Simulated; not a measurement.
CsCdF3 (cubic perovskite) was relaxed with 4 functionals in a PAW code, cell and atoms free, the symmetry of the start kept (meshes: PBE 6×6×6, r2SCAN 6×6×6, PBEsol 6×6×6, LDA 6×6×6). The structure was generated, not taken from experiment, and needn't be the ground state; spin polarisation is off.

The r2SCAN result:
```
Cs Cd F
1.0
     4.47636    0.00000    0.00000
     0.00000    4.47636    0.00000
     0.00000    0.00000    4.47636
Cs Cd F
1 1 3
Cartesian
  0.0000 0.0000 0.0000
  2.2382 2.2382 2.2382
  2.2382 2.2382 0.0000
  2.2382 0.0000 2.2382
  0.0000 2.2382 2.2382
```

It is cubic, Pm-3m (No. 221); conventional cell a = 4.476 Å, 17.94 Å³ an atom. Cs has 12 F at 3.17 Å; Cd has 6 F at 2.24 Å; F has 2 Cd at 2.24 Å and 4 Cs at 3.17 Å.

Question: Order the functionals by the relaxed volume, smallest first.
A. PBEsol
B. LDA
C. r2SCAN
D. PBE

Answer: B (16.80 Å³/atom), A (17.77 Å³/atom), C (17.94 Å³/atom), D (18.88 Å³/atom).

Question: What lattice does PBE give?

Answer: a = 4.553 Å; the volume differs by +5.2 % from r2SCAN's. Around Cs lie 12 F at 3.22 Å; around Cd lie 6 F at 2.28 Å; around F lie 2 Cd at 2.28 Å and 4 Cs at 3.22 Å.

Question: What lattice does PBEsol give?

Answer: a = 4.462 Å; the volume differs by -1.0 % from r2SCAN's. Around Cs lie 12 F at 3.15 Å; around Cd lie 6 F at 2.23 Å; around F lie 2 Cd at 2.23 Å and 4 Cs at 3.15 Å.

Question: Held at the r2SCAN cell, what mean stress do LDA and PBE find, and does its sign point to their own minimum?

Answer: Yes. LDA -4.20 GPa, and its relaxed volume is -6.3 % from r2SCAN's; PBE +3.11 GPa, and its relaxed volume is +5.2 % from r2SCAN's. Compression counts positive, so a positive stress asks for a larger cell.

Wall times with 5 atoms in the input: LDA single point, 1.8 s; PBE band structure, 2.7 s; PBEsol relaxation, 9.3 s; LDA relaxation, 9.3 s; r2SCAN relaxation, 12 s; PBE relaxation, 20 s. They ran on 4 threads of Intel Xeon at 2.7 GHz. Launch command: `dft run input.yaml --threads 4 --pin off --max-ram 7372MiB --backend cpu --events-out ev --progress --plain --runs-dir out`. Each time covers all that its run computed. The hosts were shared with other jobs. The program was a development build.
